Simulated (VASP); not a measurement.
# CNHO: screened Coulomb integrals of an active space by constrained RPA, by functional

CNHO, molecule in box, 4 atoms in the cell.

| Functional | Screened Coulomb integral, mean over all pairs of target states (eV) | Bare Coulomb integral, mean over all pairs (eV) | Screened exchange between different states, mean (eV) | Bare exchange between different states, mean (eV) | Time (s) |
|---|---|---|---|---|---|
| LDA | 8.91 | 10.92 | 0.19 | 0.22 | 46 |
| r2SCAN | 9.11 | 10.96 | 0.19 | 0.22 | 136 |

## Input of the first row

INCAR.step1:
```
ALGO = Normal
EDIFF = 1E-7
ENCUT = 420
GGA = CA
ISMEAR = -1
LASPH = T
LCHARG = F
LWAVE = T
NELM = 150
PREC = Accurate
SIGMA = 0.02
```

INCAR.step2, as INCAR.step1 but for:
```
- NELM = 150
+ LOPTICS = T
+ NBANDS = 360
+ NELM = 40
+ NELMIN = 12
```

INCAR.step3:
```
ALGO = CRPA
ENCUT = 420
ENCUTGW = 80
GGA = CA
ISMEAR = -1
LASPH = T
LCHARG = F
LOCALIZED_BASIS = BLOCH
LWAVE = F
NBANDS = 360
NCRPA_BANDS = 8 9
NTARGET_STATES = 8 9
PREC = Accurate
PRECFOCK = Fast
SIGMA = 0.02
```

KPOINTS:
```
k-points
0
Gamma
  1 1 1
```

POSCAR:
```
HCNO
1.0
   11.8800000000      0.0000000000      0.0000000000
    0.0000000000     10.0600000000      0.0000000000
    0.0000000000      0.0000000000      9.8100000000
N C O H
1 1 1 1
Direct
    0.5443097600      0.4497216700      0.4589194700
    0.4628872100      0.5045526900      0.5067278300
    0.3787542100      0.5527037800      0.5410805300
    0.6212457900      0.4472962200      0.5012640200
```

Commands (each step's output is kept before the next begins):
```
cat potpaw_LDA.64/N_GW/POTCAR potpaw_LDA.64/C_GW/POTCAR potpaw_LDA.64/O_GW/POTCAR potpaw_LDA.64/H_GW/POTCAR > POTCAR
cp INCAR.step1 INCAR
mpirun -np 8 vasp_std > vasp.out
cp INCAR.step2 INCAR
mpirun -np 8 vasp_std > vasp.out
cp INCAR.step3 INCAR
mpirun -np 8 vasp_std > vasp.out
```

Changes of the last row against the first:
```
(all steps)
- GGA = CA
+ METAGGA = R2SCAN
+ LMIXTAU = True
- cat potpaw_LDA.64/N_GW/POTCAR potpaw_LDA.64/C_GW/POTCAR potpaw_LDA.64/O_GW/POTCAR potpaw_LDA.64/H_GW/POTCAR > POTCAR
+ cat potpaw_PBE.64/N_GW/POTCAR potpaw_PBE.64/C_GW/POTCAR potpaw_PBE.64/O_GW/POTCAR potpaw_PBE.64/H_GW/POTCAR > POTCAR
```

VASP 6.6.1 took 46 s on 8 cores (Intel Xeon 6975P-C (Granite Rapids)), a shared host.
